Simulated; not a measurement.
All numbers below come from DFT PBE, scalar-relativistic, plane waves, PAW. Cutoff 420 eV, Γ-centred meshes of about 0.25 Å⁻¹ or finer for metals and 0.3 Å⁻¹ for insulators (2π included), Gaussian smearing. No spin polarisation.

These are static total energies at zero pressure.

Two relaxed structures of Sc3B2N:

1.

```
Sc B N
1.0
     1.58535   -7.14023    0.00000
     1.58535    7.14023    0.00000
     0.00000    0.00000    3.38673
Sc B N
3 2 1
Cartesian
  1.5853 -2.2207 1.6934
  1.5853 2.2207 1.6934
  0.0000 0.0000 0.0000
  1.5853 4.0032 0.0000
  1.5853 -4.0032 0.0000
  1.5853 0.0000 1.6934
```

2.

```
Sc B N
1.0
     6.17922    0.00000    0.00000
     0.00000    6.17922    0.00000
     0.00000    0.00000    4.12828
Sc B N
6 4 2
Cartesian
  5.0724 1.9828 2.0641
  1.1068 4.1964 2.0641
  1.9828 1.1068 2.0641
  4.1964 5.0724 2.0641
  3.0896 3.0896 0.0000
  0.0000 0.0000 0.0000
  0.5707 2.5190 0.0000
  5.6086 3.6603 0.0000
  2.5190 5.6086 0.0000
  3.6603 0.5707 0.0000
  3.0896 3.0896 2.0641
  0.0000 0.0000 2.0641
```

Question: Which would you expect to be lower, and how large is the difference?

Answer: Cell 1 is lower, by 185 meV/atom. Cell 1 has space group Cmmm (No. 65), 12.8 Å³/atom and no gap on its mesh; cell 2 has space group P4/mbm (No. 127), 13.1 Å³/atom and no gap. Counting B or N atoms around Sc (for each partner element, those within 1.25 times its shortest distance or 1.15 times the sum of covalent radii, where it is the nearest in units of that sum or under 1.3; a plus sign parts groups by distance over the sum of covalent radii; a slash parts the counts of unlike sites), cell 1 has Sc 4+2/7 and cell 2 has Sc 2+4/2+6. Cell 1 holds B–B chains (shortest 1.81 Å); cell 2 holds B–B pairs (shortest 1.61 Å). Both come from trial cells of a structure search, whose lowest cell (P3m1, 13.1 Å³/atom) lies 70 meV/atom below the lower of the two.

Trial moments fell under 0.15 μB along the way in Cmmm and P4/mbm; another start might hold them. With atoms moved at random, cell 1 came back. Cell 2 had no clear such test and can be a saddle point. Some structure types and database cells were kept out of the candidates from the start, so a known form may be missing.

Wall-clock times with 6 to 12 atoms in the input, where recorded: PBE single point (4 runs), 44 to 54 s each; PBE cell relaxation (3 runs), 2 to 3.5 min each. They ran on one thread of Intel Xeon Platinum 8259CL (Skylake/Cascade Lake). Launch command: `dft run input.yaml --threads 1 --pin off --max-ram 2560MiB --backend cpu --events-out ev --progress --plain --runs-dir out`. This isn't a like-for-like benchmark. The hosts were shared with other jobs. The program was a development build.
